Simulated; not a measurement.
# V2NO2: the cost of one run

Computed with an electronic-structure code (DFT PBE+D3(BJ), scalar-relativistic, plane waves, PAW, unless a step's input says otherwise).

## (1) The starting structure

Symmetry: P-3m1, No. 164, trigonal system. Conventional cell: a = 2.964 Å, b = 2.964 Å, c = 24.712 Å, α = 90.00°, β = 90.00°, γ = 120.00°. Around V (site symmetry 3m) lie 3 O at 2.07 Å and 3 N at 2.09 Å. N (site symmetry -3m) has 6 V at 2.09 Å as nearest neighbours. Around O (site symmetry 3m) lie 3 V at 2.07 Å.

As a file:

```cif
data_structure
_symmetry_space_group_name_H-M 'P 1'
_symmetry_Int_Tables_number 1
_cell_length_a 2.9635
_cell_length_b 2.9635
_cell_length_c 24.7116
_cell_angle_alpha 90.000
_cell_angle_beta 90.000
_cell_angle_gamma 120.000
_cell_volume 187.95
loop_
_atom_site_label
_atom_site_type_symbol
_atom_site_fract_x
_atom_site_fract_y
_atom_site_fract_z
_atom_site_occupancy
V1 V 0.33333 0.66667 0.54836 1
V2 V 0.66667 0.33333 0.45164 1
N1 N 0.00000 0.00000 0.50000 1
O1 O 0.66667 0.33333 0.59533 1
O2 O 0.33333 0.66667 0.40467 1
```

Free-standing sheet.

## (2) Relaxing the sheet and its cell in the plane

Input file input.yaml:

```yaml
crystal:
  lattice:
    - [2.96354, 0.0, 0.0]
    - [-1.48177, 2.56650093, 0.0]
    - [0.0, 0.0, 24.7116086557]
  atoms:
    - { symbol: V, position: [0.33333333, 0.66666667, 0.5483581944], spin: 2.0 }
    - { symbol: V, position: [0.66666667, 0.33333333, 0.4516418056], spin: 2.0 }
    - { symbol: "N", position: [0.0, 0.0, 0.5] }
    - { symbol: O, position: [0.66666667, 0.33333333, 0.5953318888] }
    - { symbol: O, position: [0.33333333, 0.66666667, 0.4046681112] }
basis:
  ecutwfc: 420
  fft_grid_basis: typed
kpoints:
  mp_grid: { grid: [15, 15, 1] }
hamiltonian:
  xc: pbe
  dispersion: d3bj
scf:
  occupations: { method: gaussian, width: 0.05 }
output:
  forces: true
  eigenvalues: true
  populations: true
  stress: true
efield:
  axis: 3
  dipole_correction: true
  ramp_width: 0.04
magnetization:
  spin_polarized: true
relax:
  adjacent_minimum: "off"
  f_tol: 0.02
  max_steps: 60
  cell: { fix: [c, alpha, beta], stress_tol: 0.05 }
```

Launch:

```sh
> dft run input.yaml --threads 1 --pin off --max-ram 2211MiB --backend cpu --events-out ev --progress --plain --runs-dir out
```

Q: Estimate wall time and peak memory on 1 thread of Arm Neoverse V2, shared host.

About 7.3 min, with a peak of 0.62 GiB.
